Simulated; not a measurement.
An ordered 8-atom cell of AlB3P4 on the zincblende lattice (Pmm2) at its r2SCAN geometry, run at 3 levels of theory. No spin polarisation and no zero-point or thermal motion; the cell was built from a prototype and may be hypothetical.

The r2SCAN input:
```yaml
crystal:
  lattice:
    - [3.3400392132, 0.0, 0.0]
    - [0.0, 6.7952285529, 0.0]
    - [0.0, 0.0, 4.8248562862]
  atoms:
    - { symbol: B, position: [0.0, 0.7681631801, -0.0006334654] }
    - { symbol: P, position: [0.5, 0.7789498239, 0.2310058347] }
    - { symbol: B, position: [0.5, 0.0, 0.4936220942] }
    - { symbol: P, position: [0.0, 0.0, 0.7320069815] }
    - { symbol: B, position: [0.0, 0.2318368199, -0.0006334654] }
    - { symbol: P, position: [0.5, 0.2210501761, 0.2310058347] }
    - { symbol: Al, position: [0.5, 0.5, 0.4996062093] }
    - { symbol: P, position: [0.0, 0.5, 0.8140199765] }
kpoints:
  mp_grid: { grid: [8, 4, 6] }
  band_path:
    path:
      - [0.0, 0.0, 0.0]
      - [0.5, 0.0, 0.0]
      - [0.5, 0.5, 0.0]
      - [0.0, 0.5, 0.0]
      - [0.0, 0.0, 0.5]
      - [0.5, 0.0, 0.5]
      - [0.5, 0.5, 0.5]
      - [0.0, 0.5, 0.5]
      - [0.0, 0.492188, 0.0]
      - [0.0, 0.0, -0.078125]
    npoints: 1
hamiltonian:
  xc: r2scan
scf:
  occupations: { method: fixed }
  n_extra_bands: 6
output:
  forces: true
  stress: true
  eigenvalues: true
```

Main results, then, where recorded, the levels near the gap in eV from the Fermi energy (columns number the bands from 0), one row a point of the path (Γ, X, S, Y, Z, U, R, T, Y–Γ (0.02), Γ–Z (0.16)):
```
Crystal: 8 atoms, lattice volume = 109.507 Å³
Symmetry: 4 space group operations
Space group: Pmm2 (ITA 25)
```
```
Basis set: ecut = 500 eV, 2777 PW (Γ)
k-points: 60 of 192 (time reversal used)
SCF converged after 8 iterations
Free energy (F): -4049.522976 eV
Fermi energy:    8.593107 eV
--- Forces (eV/Å), atoms counted from 1 ---
  atom   1  B       0.00000      0.00101    -0.00023
  atom   2  P       0.00000    -0.00093      0.00054
  atom   3  B       0.00000      0.00000    -0.00091
  atom   4  P       0.00000      0.00000    -0.00107
  atom   5  B       0.00000    -0.00101    -0.00023
  atom   6  P       0.00000      0.00093      0.00054
  atom   7  Al      0.00000      0.00000    -0.00254
  atom   8  P       0.00000      0.00000      0.00389
--- Stress (GPa, compression-positive) ---
        0.028011       0.000000       0.000000
        0.000000       0.009979       0.000000
        0.000000       0.000000      -0.007337
  P = ⅓ Tr σ = 0.0102 GPa (0.102 kbar)
```
```tsv
band_12	band_13	band_14	band_15	band_16	band_17	band_18
-1.909	-0.734	-0.484	0.000	0.672	1.042	2.883
-3.984	-3.972	-2.992	-1.679	0.766	1.043	1.264
-4.595	-4.130	-3.960	-3.144	1.431	2.617	3.061
-2.878	-2.272	-1.417	-0.006	1.426	1.960	3.200
-2.728	-2.345	-1.868	-0.558	0.984	1.578	2.458
-2.834	-2.410	-2.252	-1.508	1.930	3.442	3.649
-3.619	-3.370	-3.322	-3.223	3.144	3.176	3.492
-3.101	-2.531	-2.069	-0.604	2.404	2.832	2.934
-2.878	-2.270	-1.417	-0.006	1.426	1.961	3.200
-1.947	-0.886	-0.609	-0.076	0.663	1.137	2.816
```

With r2SCAN the valence top lies at Γ and the conduction bottom at Γ–Z (0.16 of the way from Γ), 0.66 eV higher; the smallest vertical gap, at Γ, is 0.67 eV. Least and direct gap differ so little that the kind isn't settled.

HSE06. Against the first input these blocks differ (the band path and keys that only write files left aside):
```yaml
kpoints:
  mp_grid: { grid: [4, 2, 4] }
hamiltonian:
  xc: hse06
```

```
Basis set: ecut = 420 eV, 2129 PW (Γ)
k-points: 18 of 32 (time reversal used)
Exchange kernel: α = 0.2500, screened, ω = 0.2079 Å⁻¹, Wigner–Seitz truncation, v(0) = 1020.9855 eV·Å³, q-mesh 4×2×4
hybrid outer 1: dexx = +1.281e-2 eV, tail = 1.09e-5 eV
hybrid outer 2: dexx = +3.255e-7 eV, tail = 3.17e-9 eV, Δε = 1.31e-3 eV, ΔF = 2.57e-3 eV/Å
hybrid SCF converged: 2 outer / 11 inner (+5 warm-up)
Free energy (F): -4033.004047 eV
Fermi energy:    8.233663 eV
--- Forces (eV/Å), atoms counted from 1 ---
  atom   1  B       0.00000    -0.03345      0.00563
  atom   2  P       0.00000      0.02900    -0.05623
  atom   3  B       0.00000      0.00000    -0.00185
  atom   4  P       0.00000      0.00000    -0.00158
  atom   5  B       0.00000      0.03345      0.00563
  atom   6  P       0.00000    -0.02900    -0.05623
  atom   7  Al      0.00000      0.00000    -0.01404
  atom   8  P       0.00000      0.00000      0.11866
--- Stress (GPa, compression-positive) ---
       -0.126524       0.000000       0.000000
        0.000000      -0.307015       0.000000
        0.000000       0.000000      -1.872541
  P = ⅓ Tr σ = -0.7687 GPa (-7.687 kbar)
```
```tsv
band_12	band_13	band_14	band_15	band_16	band_17	band_18
-1.964	-0.722	-0.486	0.000	1.187	1.595	3.580
-4.114	-4.090	-3.055	-1.721	1.203	1.590	1.727
-4.731	-4.261	-4.058	-3.242	1.937	3.191	3.549
-2.932	-2.284	-1.445	-0.005	1.998	2.505	3.805
-2.800	-2.368	-1.900	-0.582	1.571	2.147	3.047
-2.893	-2.463	-2.289	-1.554	2.524	3.955	4.343
-3.702	-3.477	-3.406	-3.291	3.699	3.708	4.058
-3.183	-2.587	-2.070	-0.622	3.019	3.443	3.573
-2.933	-2.281	-1.446	-0.005	1.998	2.506	3.805
-2.001	-0.876	-0.608	-0.074	1.182	1.688	3.498
```

With HSE06 the valence top lies at Γ and the conduction bottom at Γ–Z (0.16 of the way from Γ), 1.18 eV higher; the smallest vertical gap, at Γ, is 1.19 eV. Least and direct gap differ so little that the kind isn't settled. The lowest empty level at X lies only 21 meV higher, so the place of the conduction bottom isn't settled. With the atoms held, the mean pressure is -0.8 GPa (compression positive). The stress of a hybrid is loosely converged here.

Q: Another run on the same cell gave
```
Basis set: ecut = 420 eV, 2129 PW (Γ)
k-points: 18 of 32 (time reversal used)
hybrid outer 1: dexx = +2.018e-2 eV, tail = 2.45e-5 eV
hybrid outer 2: dexx = +1.908e-6 eV, tail = 4.94e-9 eV, Δε = 1.74e-3 eV, ΔF = 7.39e-3 eV/Å
hybrid SCF converged: 2 outer / 12 inner (+5 warm-up)
Free energy (F): -4034.054160 eV
Fermi energy:    7.875313 eV
--- Forces (eV/Å), atoms counted from 1 ---
  atom   1  B       0.00000    -0.03177      0.00450
  atom   2  P       0.00000      0.02359    -0.05188
  atom   3  B       0.00000      0.00000    -0.00143
  atom   4  P       0.00000      0.00000    -0.00074
  atom   5  B       0.00000      0.03177      0.00450
  atom   6  P       0.00000    -0.02359    -0.05188
  atom   7  Al      0.00000      0.00000    -0.00886
  atom   8  P       0.00000      0.00000      0.10576
--- Stress (GPa, compression-positive) ---
       -0.242842       0.000000       0.000000
        0.000000      -0.432515       0.000000
        0.000000       0.000000      -1.968145
  P = ⅓ Tr σ = -0.8812 GPa (-8.812 kbar)
```
```tsv
band_12	band_13	band_14	band_15	band_16	band_17	band_18
-1.981	-0.707	-0.481	0.000	1.898	2.312	4.296
-4.141	-4.117	-3.078	-1.741	1.900	2.295	2.427
-4.764	-4.297	-4.089	-3.267	2.644	3.911	4.267
-2.958	-2.291	-1.449	-0.010	2.717	3.221	4.516
-2.825	-2.377	-1.914	-0.597	2.279	2.857	3.759
-2.912	-2.475	-2.297	-1.570	3.234	4.668	5.073
-3.726	-3.508	-3.431	-3.317	4.416	4.427	4.786
-3.208	-2.601	-2.077	-0.639	3.740	4.165	4.295
-2.959	-2.289	-1.449	-0.010	2.716	3.222	4.515
-2.018	-0.864	-0.604	-0.074	1.893	2.406	4.213
```
Which level of theory gave it?

A: It is PBE0, judged by the exchange loop and the size of the gap (a near hybrid could fit too), on 4×2×4; the blocks that differ from the first input, but for the band path:
```yaml
kpoints:
  mp_grid: { grid: [4, 2, 4] }
hamiltonian:
  xc: pbe0
```
With PBE0 the valence top lies at Γ and the conduction bottom at Γ–Z (0.16 of the way from Γ), 1.89 eV higher; the smallest vertical gap, at Γ, is 1.90 eV. Least and direct gap differ so little that the kind isn't settled. The lowest empty level at X lies only 7 meV higher, so the place of the conduction bottom isn't settled. The mean pressure at these positions is -0.9 GPa, compression counted positive. The stress of a hybrid is loosely converged here.

The hybrids run on coarser meshes, which limits their stresses and small splittings of levels.

Totals of different functionals can't be compared.

Wall-clock times with 8 atoms in the input: PBE band structure, 7.5 s; r2SCAN single point, 11 s; PBE relaxation, 31 s; r2SCAN relaxation, 39 s; HSE06 single point, 43 s; PBE0 single point, 46 s. They ran on 4 threads of Arm Neoverse V2. Launch command: `dft run input.yaml --threads 4 --pin off --max-ram 6451MiB --backend cpu --events-out ev --progress --plain --runs-dir out`. This isn't a like-for-like benchmark. The hosts were shared, so the times are rough. The program was a development build.
